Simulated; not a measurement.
The calculation used DFT PBE, scalar-relativistic, plane waves, PAW. All cells share a 420 eV cutoff and Γ-centred k meshes spaced at most about 0.3 Å⁻¹ (2π included). No spin polarisation in the final relaxations.

Temperature and zero-point effects are left out.

Two forms of Al₂InN₃ were relaxed alike.

A.

Space group I4/mmm (No. 139). a = 3.076 Å, b = 3.076 Å, c = 12.953 Å, α = 90.00°, β = 90.00°, γ = 90.00°
| atom | site | symmetry | x | y | z |
| --- | --- | --- | --- | --- | --- |
| Al | 4e | 4mm | 0.5000 | 0.5000 | 0.1731 |
| In | 2a | 4/mmm | 0.0000 | 0.0000 | 0.0000 |
| N | 4e | 4mm | 0.0000 | 0.0000 | 0.1758 |
| N | 2b | 4/mmm | 0.5000 | 0.5000 | 0.0000 |

B.

Space group P-3m1 (No. 164). a = 3.027 Å, b = 3.027 Å, c = 7.518 Å, α = 90.00°, β = 90.00°, γ = 120.00°
```tsv
atom	site	symmetry	x	y	z
Al	2d	3m.	0.3333	0.6667	0.1555
In	1b	-3m.	0.0000	0.0000	0.5000
N	2d	3m.	0.3333	0.6667	0.6968
N	1a	-3m.	0.0000	0.0000	0.0000
```

Question: Which would you expect to be lower, and how large is the difference?

Answer: B is lower, by 87 meV/atom. A has Al and In ordered on rock salt sites, space group I4/mmm (No. 139), 10.2 Å³/atom and a gap of 2.01 eV on its mesh; B has Al and In ordered on rock salt sites, space group P-3m1 (No. 164), 9.9 Å³/atom and a gap of 2.37 eV. Counting N atoms around Al and In (those within 1.25 times the shortest such distance or 1.15 times the sum of covalent radii; a plus sign parts nearer from farther groups), A has Al 1+5, In 6 and B has Al 6, In 6. Both come from invented guesses. A third cell relaxed alike, in I-4m2, lies 253 meV/atom below the lower of the two.

Kohn–Sham gaps at this level usually fall short of measured ones. With atoms moved at random, P-3m1 came back. Other cells relaxed within their symmetry can be saddle points.

Timing: 3 of the runs behind this (PBE cell relaxation; inputs of 6 atoms) took 20 to 89 s of wall time each, on one thread of Arm Neoverse V2. Launch command: `dft run input.yaml --threads 1 --pin off --max-ram 2560MiB --backend cpu --events-out ev --progress --plain --runs-dir out`. The hosts were shared, so the times are rough. The program was a development build.
